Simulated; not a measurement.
input.yaml

```yaml
crystal:
  lattice:
    - [-1.6678293393, 1.6678293393, 1.6678293393]
    - [1.6678293393, -1.6678293393, 1.6678293393]
    - [1.6678293393, 1.6678293393, -1.6678293393]
  atoms:
    - { symbol: Au, position: [0.0, 0.0, 0.0] }
hamiltonian:
  xc: rpbe
  pseudopotentials:
    kind: paw
    paw:
      Au: "pseudopotentials/Au.paw"
basis:
  ecutwfc: 420
  fft_grid_basis: typed
kpoints:
  mp_grid: { grid: [22, 22, 22], shift: [0, 0, 0] }
magnetization:
  spin_polarized: false
scf:
  occupations: { method: fermi_dirac, width: 0.1 }
output:
  write_density: true
  write_potential: true
  elf: true
  volumetric_format: npy
```

and its output:

```
Engine: dft, x86_64-unknown-linux-gnu
Pseudopotentials: kind: paw
Pseudopotential: Au, paw, valence charge 19, recommended cutoff 420 eV (normal) 
Functional definition: RPBE
  parameter kappa = 0.804
  parameter beta = 0.06672455060314922
  exchange = rpbe_x(kappa = kappa, mu = beta*pi^2/3)
  correlation = pbe_c(beta = beta)
Crystal: 1 atoms, lattice volume = 18.557 Å³
Basis set: ecut = 420 eV, 369 PW (Γ)
Bands: 14, of which v1, the nominal top of the filled ones, is band 10 counted from 1 (9 counted from 0)
Symmetry: 48 space group operations
Space group: Im-3m (ITA 229), of the structure as read, at distance tolerance 2.6e-5 Å
k-points: 328 of 10648
Non-local potential: Au, projectors of the file, l = 0: 3, l = 1: 2, l = 2: 2, l = 3: 1
PAW form: soft (Blöchl's): semilocal exchange-correlation on the pseudo side does not see the compensation charge
PAW frozen core: Au, regenerated for the run's functional, and the local potential with it (the file was generated under x = pbe(κ = 0.804, μ = 0.2195149727645171), c = pbe(β = 0.06672455060314922))
PAW one-centre angular grid: Au, 590 points (default); XC on 64 Gauss nodes
Initial density: superposition of atomic densities (neutral atoms: chi_scale 0, normalization atom), corrected by the library's trained network
Initial wavefunctions: pseudopotential atomic-orbital guess
Functional: x = rpbe, c = pbe(β = 0.06672455060314922)
SCF iter   1: F=—  HF=-13163.465615 eV  |F-HF|=—  |Δ(HF+E_count)|=         —  Δρ=4.01e-3  dr2=2.78e-3  ethr=1.77e-3  ⟨swp⟩=4.8  Hψ=23328  notcnv=0
SCF iter   2: F=—  HF=-13163.465346 eV  |F-HF|=—  |Δ(HF+E_count)|=   2.69e-4  Δρ=1.72e-3  dr2=4.35e-4  ethr=1.46e-5  ⟨swp⟩=1.3  Hψ=7670  notcnv=0
SCF iter   3: F=—  HF=-13163.465326 eV  |F-HF|=—  |Δ(HF+E_count)|=   1.98e-5  Δρ=4.36e-4  dr2=1.42e-5  ethr=2.29e-6  ⟨swp⟩=2.3  Hψ=6233  notcnv=0
SCF iter   4: F=—  HF=-13163.465332 eV  |F-HF|=—  |Δ(HF+E_count)|=   6.12e-6  Δρ=5.45e-5  dr2=2.71e-7  ethr=7.45e-8  ⟨swp⟩=2.3  Hψ=7284  notcnv=0
iter 5 did not close the SCF: its close was put off for the readings that it lacked (scf_convergence_deferred on its scf_iter line)
SCF iter   5: F=-13163.465332 eV  HF=-13163.465332 eV  |F-HF|=1.12e-8  |Δ(HF+E_count)|=   1.98e-7  Δρ=1.11e-5  dr2=1.73e-8  ethr=1.43e-9  ⟨swp⟩=2.4  Hψ=6133  notcnv=0
SCF iter   6: F=-13163.465332 eV  HF=-13163.465332 eV  |F-HF|=3.78e-10  |Δ(HF+E_count)|=   1.43e-8  Δρ=2.01e-6  dr2=3.34e-10  ethr=9.09e-11  ⟨swp⟩=1.5  Hψ=13116  notcnv=0
SCF 1 converged in 6 iterations: F = -13163.465332 eV  dr2 = 3.34e-10
SCF converged after 6 iterations
Free energy (F): -13163.465332 eV
Harris-Foulkes:  -13163.465332 eV  (|F-HF|=3.78e-10)
Internal energy: -13163.455646 eV  (E = F + TS)
E sigma→0 (E₀):  -13163.460489 eV
Entropy (-TS):   -0.009687 eV (-9.687 meV/atom)
Fermi energy:    18.530071 eV
--- Per-component energies (eV) ---
  E_band       = -241.224569
  E_kinetic    = 603.901344
  E_local      = -1830.147506  (includes V_loc(G=0)·N_el)
  E_nonlocal   = 73.753283
  E_hartree    = 773.354540
  E_xc         = -227.711826
  E_vxc        = -274.366421  (∫ρ·V_xc dr)
  E_paw        = -9720.879125  (= ΣΔE_a)
  E_vpaw       = -361.075295  (= ΣTr[D̂ρ^β])
  E_aug_tail   = 0.001480  (compensation charges beyond the density's cutoff)
  E_ewald      = -2835.680630
  E_core_change = -0.047204  (= ΣΔE_core)
  E_smearing   = -0.009687  (= −TS)
  E_closure    = 0.000000  (closes the sum)
  Σ components = -13163.465332   (vs F -13163.465332, Δ=0.00e0)
--- Band table (eV; the first three rows and the last of 328) ---
  k-point 0: bands = ["-86.6481", "-38.0493", "-38.0493", "-38.0493", "9.5385", "14.0664", "14.0664", "14.0664", "15.7476", "15.7476", "34.9370", "34.9370", "34.9370", "41.3876"]
  k-point 1: bands = ["-86.6479", "-38.0525", "-38.0505", "-38.0492", "9.6096", "14.0453", "14.0689", "14.1140", "15.7221", "15.7490", "34.9091", "34.9522", "35.0212", "40.4948"]
  k-point 2: bands = ["-86.6474", "-38.0621", "-38.0540", "-38.0491", "9.8197", "13.9842", "14.0751", "14.2552", "15.6548", "15.7536", "34.7300", "34.9487", "35.2685", "39.1288"]
  k-point 327: bands = ["-86.6324", "-38.1739", "-38.1739", "-38.1739", "12.3867", "12.3867", "16.7482", "16.7482", "16.7482", "24.7534", "24.7534", "24.7534", "27.3167", "33.5645"]
```

The run behind this took 2 s of wall time on 2 threads (processor not recorded). The program was a development build.
